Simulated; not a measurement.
The system is NaTiO2.

```xyz
4
Lattice="1.5295 0.8831 5.5527 -1.5295 0.8831 5.5527 0.0000 -1.7661 5.5527" Properties=species:S:1:pos:R:3 pbc="T T T"
Na    0.0000    0.0000    8.3290
Ti    0.0000    0.0000    0.0000
O     0.0000    0.0000    4.4427
O     0.0000    0.0000   12.2154
```

The cell comes from a database or a generator and needn't be the stable form of this composition.

Program: an electronic-structure code. Alike in all runs: task single point; potentials or basis built-in PAW; cell as given; k mesh 7 × 7 × 7; cutoff (eV) 420; smearing gaussian 0.05 eV.

Order these runs on this cell by their band gap on the k mesh, lowest first.
A. level PBEsol+U; spin collinear, random start; U Ti d U = 7 eV
B. level PBEsol+U; spin collinear, random start; U Ti d U = 4 eV
C. level LDA+U; spin collinear, ferromagnetic start; U Ti d U = 3 eV

C (1.09 eV), B (1.96 eV), A (3.44 eV).

Caveats: the magnetic or orbital state may not be the lowest; odd divisions of the mesh miss points on the zone boundary, where band edges often lie, so the gap on the mesh can be too wide.

A k mesh can miss the band edges.

Not every run made on this cell is shown here.

Wall time of the runs with 4 atoms in the input: LDA+U single point, 26 s; PBEsol+U single point (2 runs), 3.1 to 3.6 min each. They ran on 2 threads of Intel Xeon at 2.7 GHz. Each time covers all that its run computed. The hosts were shared with other jobs. The program was a development build.
